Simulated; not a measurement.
# zincblende-structured YS

Level of theory: DFT, r²SCAN, scalar-relativistic, no spin polarisation; plane waves to 500 eV with PAW datasets, 10×10×10 k-mesh, Gaussian smearing of 0.05 eV. The datasets are the program's generated set soft_2.

```
Y S
1.0
     0.00000    3.05591    3.05591
     3.05591    0.00000    3.05591
     3.05591    3.05591    0.00000
Y S
1 1
Cartesian
  0.0000 0.0000 0.0000
  1.5280 1.5280 1.5280
```

The start was a prototype's sites filled with these elements. The Crystallography Open Database lists the compound in space group Fm-3m (rock salt), so this is a trial structure.

The cell is relaxed to zero pressure at this level.

The cell has space group F-43m (read at 0.01 Å). In it the stress is 0.00, 0.00, 0.00, 0.00, 0.00, 0.00 GPa and the largest force component 0.000 eV/Å. Each change below starts from this cell, without further relaxation. Stress is in GPa, positive in compression, in the order xx, yy, zz, yz, xz, xy; energies are counted from the cell above and are free energies with the smearing's entropy, which match forces and stress in a metal.

What happens when atom 1 (Y) is moved by 0.02 Å along x?

The energy changes by 1.4 meV per cell, and the force on it along the shift is -0.141 eV/Å (−F/u = 7.05 eV/Å²). Stress: 0.00, 0.02, 0.02, 0.54, 0.00, 0.00.
| atom | Fx (eV/Å) | Fy | Fz |
| --- | --- | --- | --- |
| Y1 | -0.141 | 0.000 | 0.000 |
| S2 | 0.141 | 0.000 | 0.000 |
In a harmonic crystal the energy would rise by −½F·u = ½ × 7.05 × 0.02² eV = 1.4 meV, which matches.

A single strain component, atoms carried along, gave the stress 0.03, 0.03, 0.03, 0.00, 0.00, -1.02. Which component, and about how large?

An engineering strain of 2 % in xy; the energy changes by 3.6 meV per cell.

All atoms and the cell are disturbed at random:
```
CELL_PARAMETERS angstrom
0.02536 3.10067 3.07056
3.10463 -0.00546 3.10138
3.06826 3.09511 0.03091
ATOMIC_POSITIONS crystal
Y 0.00893 0.00385 0.98447
S 0.24107 0.24615 0.26553
```
Give the energy change, the stress and the forces.

67.9 meV per cell; stress -0.93, -1.15, -0.91, -2.00, -2.15, 2.28 GPa.
```
atom  Fx (eV/Å)      Fy      Fz
  Y1      0.552   0.535  -0.613
  S2     -0.552  -0.535   0.613
```

The cell is a metal with an odd number of electrons, and spin polarisation wasn't tried.

Run times: 4 timed runs behind this (r2SCAN single point; inputs of 2 atoms) needed 15 to 45 s of wall time each, on 2 threads of Arm Neoverse V2. Launch command: `dft run input.yaml --threads 2 --pin off --max-ram 2662MiB --backend cpu --events-out ev --progress --plain --runs-dir out`. The hosts were shared, and the program was a development build.
